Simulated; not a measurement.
## NaFeO2-type NaLuO2

Method: PBEsol, scalar-relativistic; no spin polarisation; PAW, 420 eV, 12×12×12 k-mesh, Gaussian smearing of 0.05 eV. The datasets are the program's generated set soft_2.

```xyz
4
Lattice="1.6530 0.9544 5.4922 -1.6530 0.9544 5.4922 0.0000 -1.9087 5.4922" Properties=species:S:1:pos:R:3 pbc="T T T"
Na    0.0000    0.0000    8.2382
Lu    0.0000    0.0000    0.0000
O     0.0000    0.0000    4.3381
O     0.0000    0.0000   12.1384
```

The cell came from substitution into a structure type; whether the compound takes it is for experiment to say.

The cell above was scaled in volume, and shape and atoms were relaxed at each volume within its symmetry. Energies are counted from the cell above.

The cell is relaxed to zero pressure at this level.

```json
{"V (Å³/atom)": "12.48", "ΔE (meV/atom)": "?", "P (GPa)": "?", "gap on the mesh (eV)": "?"}
{"V (Å³/atom)": "12.74", "ΔE (meV/atom)": "1.5", "P (GPa)": "1.9", "gap on the mesh (eV)": "3.77"}
{"V (Å³/atom)": "13.00", "ΔE (meV/atom)": "0.0", "P (GPa)": "0.0", "gap on the mesh (eV)": "3.64"}
{"V (Å³/atom)": "13.26", "ΔE (meV/atom)": "1.4", "P (GPa)": "-1.7", "gap on the mesh (eV)": "3.52"}
{"V (Å³/atom)": "13.52", "ΔE (meV/atom)": "5.5", "P (GPa)": "-3.3", "gap on the mesh (eV)": "3.40"}
```

Fill in the withheld row.

ΔE (meV/atom): 6.3, P (GPa): 4.0, gap on the mesh (eV): 3.90.

What do the points give for the equilibrium volume, the bulk modulus and its pressure derivative (third-order Birch–Murnaghan)?

V0 = 13.00 Å³/atom, B0 = 90 GPa, B0′ = 4.2.

B0·V0 = 90.3 GPa × 13.00 Å³ = 7.33 eV/atom sets the scale: near the minimum ΔE ≈ ½ B0 V0 x², with x = V/V0 − 1, and a pressure of 0.9 GPa squeezes the volume by about 1 %. At the ends of the curve: x = −4.0 % predicts 5.9 meV/atom and the run gives 6.3; x = +4.0 % predicts 5.9 meV/atom and the run gives 5.5. Compression costs more and expansion less than the parabola says, since the crystal stiffens as it shrinks; B0′ measures that.

Kohn–Sham gaps of semilocal functionals lie under measured ones, often by a third or more. Spin–orbit coupling, which matters for such heavy elements, is left out.

Wall times with 4 atoms in the input, where recorded: PBEsol fixed-volume relaxation (4 runs), 19 to 21 s each; PBEsol single point, 21 s. They ran on 4 threads (processor not recorded). Each time covers all that its run computed. The program was a development build.
